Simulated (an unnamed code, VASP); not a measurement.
# One calculation of Ni, two programs

File INCAR:

```
SYSTEM = Ni
ALGO = Normal
EDIFF = 1E-6
ENCUT = 520
GGA = PS
ISIF = 2
ISMEAR = -1
LASPH = .True.
LCHARG = .False.
LREAL = .False.
LWAVE = .False.
NBANDS = 22
NELM = 80
PREC = Accurate
SIGMA = 0.1
```

KPOINTS

```
k-points
0
Gamma
  10 10 15
  0 0 0
```

POSCAR

```
Ni
1.0
    3.8230169518      0.0000000000      0.0000000000
   -1.9115084759      3.3108297993      0.0000000000
    0.0000000000      0.0000000000      2.2992450910
Ni
3
Direct
    1.0000000000      1.0000000000      0.0000000000
    0.3333333333      0.6666666667      0.5000000000
    0.6666666667      0.3333333333      0.5000000000
```

Input for the unnamed code:

```yaml
crystal:
  lattice:
    - [3.8230169518, 0.0, 0.0]
    - [-1.9115084759, 3.3108297993, 0.0]
    - [0.0, 0.0, 2.299245091]
  atoms:
    - { symbol: Ni, position: [1.0, 1.0, 0.0] }
    - { symbol: Ni, position: [0.3333333333, 0.6666666667, 0.5] }
    - { symbol: Ni, position: [0.6666666667, 0.3333333333, 0.5] }
hamiltonian:
  xc: pbesol
  pseudopotentials:
    kind: paw
    paw:
      Ni: "pseudopotentials/Ni.paw"
basis:
  ecutwfc: 420
  fft_grid_basis: typed
kpoints:
  mp_grid: { grid: [10, 10, 15], shift: [0, 0, 0] }
magnetization:
  spin_polarized: false
scf:
  occupations: { method: fermi_dirac, width: 0.1 }
  lower_state_search: "off"
output:
  stress: true
  write_density: true
  write_potential: true
  elf: true
  volumetric_format: npy
```

Alike in both runs: task single point; functional PBEsol; k mesh 10 × 10 × 15; occupations fermi-dirac, width 0.1 eV; no spin polarisation.

|  | VASP | unnamed code |
| --- | --- | --- |
| version | VASP 6.6.1 | unnamed code |
| potentials or method | VASP PAW PBE potentials, release 64 (Ni) | plane waves (420 eV) with PAW, scalar-relativistic |
| plane-wave cutoff (eV) | 520 | 420 |
| valence electrons in the cell | 30 | 54 |

The unnamed code gave:

* pressure (GPa): 22.7
* largest component of the traceless stress (GPa): 0.71

Problem. What did VASP give for the same quantities?

Solution. Pressure (GPa): 22.3; largest component of the traceless stress (GPa): 0.78.

The two sets of potentials don't hold the same shells in valence. The unnamed code warned: «pseudo_functional_mismatch».

Caveats: so large a pressure means that the cell lies far from this level's equilibrium, or that cutoff or potentials fall short (VASP); the potentials were made for another functional, which shifts forces and pressure (VASP); the run has no spin polarisation. Spin polarisation is off, so any magnetic state and its effect on volume and gap are missing.

Run times:

|  | unnamed code | VASP |
| --- | --- | --- |
| wall time | 6.2 s | not given |
| run on | 2 threads | 1 core |
| processor | Intel Xeon Platinum 8375C (Ice Lake) | Intel Xeon Platinum 8259CL (Skylake/Cascade Lake) |
| launch command | not recorded | `mpirun -np 1 vasp_std > vasp.out` |

Each run was timed once on a shared host, so it is rough. A time includes anything else that the run computed. The unnamed code was a development build. These times show the scale of the cost.
